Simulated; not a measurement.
Relaxed free-standing sheet of WSe$_{2}$ (a trial structure of the 1T type):

```
CELL_PARAMETERS angstrom
3.24294 0.00000 0.00000
-1.62147 2.80847 0.00000
0.00000 0.00000 32.00000
ATOMIC_POSITIONS crystal
W 0.00000 0.00000 0.50000
Se 0.33333 0.66667 0.55438
Se 0.66667 0.33333 0.44562
```

Computed with an electronic-structure code, DFT PBE+D3(BJ), scalar-relativistic, plane waves, PAW. Cutoff 420 eV; k points 12×12×1 on the computed 3-atom cell (Γ-centred); Gaussian smearing, width 0.10 eV; no spin polarisation. No periodic images along c.

(1) What do its bands look like near the Fermi level?

Spin-orbit coupling is left out, which matters for the bands of heavy elements.

Answers

(1) Path Γ–M–K–Γ, 16 steps a segment, one row in 4; levels in eV from the Fermi level, bands counted among those of the PAW valence electrons:

| k (1/Å) | point | band 21 | band 22 | band 23 | band 24 | band 25 | band 26 |
| --- | --- | --- | --- | --- | --- | --- | --- |
| 0.000 | Γ | -1.46 | -0.58 | -0.58 | 0.44 | 0.44 | 3.51 |
| 0.280 |  | -1.97 | -1.23 | -1.18 | 0.31 | 0.90 | 2.58 |
| 0.559 |  | -2.68 | -1.69 | -1.54 | 0.40 | 1.17 | 2.42 |
| 0.839 |  | -3.32 | -2.21 | -1.38 | 1.25 | 1.45 | 3.32 |
| 1.119 | M | -3.09 | -2.40 | -1.32 | 1.72 | 1.97 | 3.55 |
| 1.280 |  | -3.04 | -2.87 | -1.16 | 1.61 | 1.95 | 3.08 |
| 1.442 |  | -3.85 | -3.19 | -0.79 | 1.33 | 1.79 | 2.61 |
| 1.603 |  | -4.25 | -3.60 | -0.23 | 0.84 | 1.43 | 2.79 |
| 1.764 | K | -4.00 | -4.00 | 0.38 | 0.38 | 1.14 | 3.34 |
| 2.087 |  | -4.20 | -3.33 | -0.07 | 0.08 | 1.94 | 2.26 |
| 2.410 |  | -3.07 | -2.26 | -0.77 | 0.03 | 1.34 | 2.34 |
| 2.733 |  | -2.19 | -1.45 | -1.16 | 0.48 | 0.72 | 2.66 |
| 3.056 | Γ | -1.46 | -0.58 | -0.58 | 0.44 | 0.44 | 3.51 |

Band gap: none (metal or semimetal).

Cost: 1 run of about 0.88 core-minutes, on Arm Neoverse V1 (shared hosts).